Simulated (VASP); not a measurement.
# BP: levels at Γ with a hybrid functional

BP, F-43m (no. 216), 2 atoms in the cell. SCAN0; PAW potentials P, B (PBE set).

Exchange at q = 0: default.

## Input

INCAR.step1:
```
  ALGO = Normal
  EDIFF = 1E-5
  ENCUT = 400
  GGA = PE
  GGA_COMPAT = False
  ISIF = 2
  ISMEAR = 0
  KPAR = 4
  LASPH = True
  LCHARG = False
  LREAL = False
  LWAVE = True
  NBANDS = 11
  NELM = 150
  PREC = Accurate
  SIGMA = 0.02
```

INCAR.step2, as INCAR.step1 but for:
```
- EDIFF = 1E-5
- GGA = PE
- LWAVE = True
+ AEXX = 0.25
+ EDIFF = 1E-4
+ HFRCUT = 0
+ ISTART = 1
+ LHFCALC = True
+ LMAXFOCK = 2
+ LMIXTAU = True
+ LWAVE = False
+ METAGGA = SCAN
+ PRECFOCK = Low
```

KPOINTS:
```
Automatic mesh
0
Gamma
  8 8 8
  0 0 0
```

POSCAR:
```
BP
1.0
    0.0000000000      2.2690000000      2.2690000000
    2.2690000000      0.0000000000      2.2690000000
    2.2690000000      2.2690000000      0.0000000000
P B
1 1
Direct
    0.7500000000      0.7500000000      0.7500000000
    0.0000000000      0.0000000000      0.0000000000
```

Commands (each step's output is kept before the next begins):
```
cat potpaw_PBE.64/P/POTCAR potpaw_PBE.64/B/POTCAR > POTCAR
cp INCAR.step1 INCAR
mpirun -np 4 vasp_std > vasp.out
cp INCAR.step2 INCAR
mpirun -np 4 vasp_std > vasp.out
```

## Result

- Direct gap at Γ (eV): 5.23
- Width of the valence levels at Γ (eV): 17.57
- Gap on the mesh (eV): 2.87

VASP 6.6.1 took 72 s on 4 cores (Intel Xeon Platinum 8259CL @ 2.50GHz (Skylake/Cascade Lake)), a shared host.
